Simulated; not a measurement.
**Which element took the place of As in BiAs?**

```xyz
2
Lattice="0.0000 2.9832 2.9832 2.9832 0.0000 2.9832 2.9832 2.9832 0.0000" Properties=species:S:1:pos:R:3 pbc="T T T"
Bi    0.0000    0.0000    0.0000
As    2.9832    2.9832    2.9832
```

Method: PBEsol, PAW datasets, plane waves to 420 eV, 10×10×10 Γ-centred mesh, fermi-dirac occupations of width 0.100 eV. Spin: none. Single points at fixed atoms.

Every As was replaced by another element on the same fractional sites, and the cell was resized from 26.55 to 24.40 Å³ an atom (10×10×10 Γ-centred mesh, fermi-dirac occupations of width 0.100 eV).

The runs give:

| quantity | BiAs | the new compound |
| --- | --- | --- |
| pressure (GPa) | -0.8 | -1.7 |
| formation energy (eV/atom) | 0.005 | -0.075 |

Mean Bader charges in e: the swapped site -0.59 → +0.83; Bi +0.59 → -0.83.

**Question.** Which of these is the best guess for the element put in?
A. Li
B. C
C. Rb
D. B

**Answer.** A. The compound is LiBi. Its Li site carries +0.83 e; Li has 1 outer electron, a Pauling electronegativity of 0.98 and a covalent radius of 1.28 Å, against 5, 2.18 and 1.19 Å for As. Rb has 1, 0.82 and 2.20 Å; C has 4, 2.55 and 0.76 Å; B has 3, 2.04 and 0.84 Å. Charge, size and the count of electrons narrow the choice, and this is the element that was used.

Origins: BiAs, a known structure type with other elements put in, at an estimated volume; LiBi, a known structure type with other elements put in, at an estimated volume. An invented cell need not be a known compound.

Caveats: atoms and cells are not relaxed; pressure is positive in compression; a dash marks a value that doesn't apply or isn't given.

Run times: of two timed runs behind this (inputs of 2 atoms), the shorter took 10 s of wall time and the longer 11 s, on one thread (processor not recorded). The program was a development build.
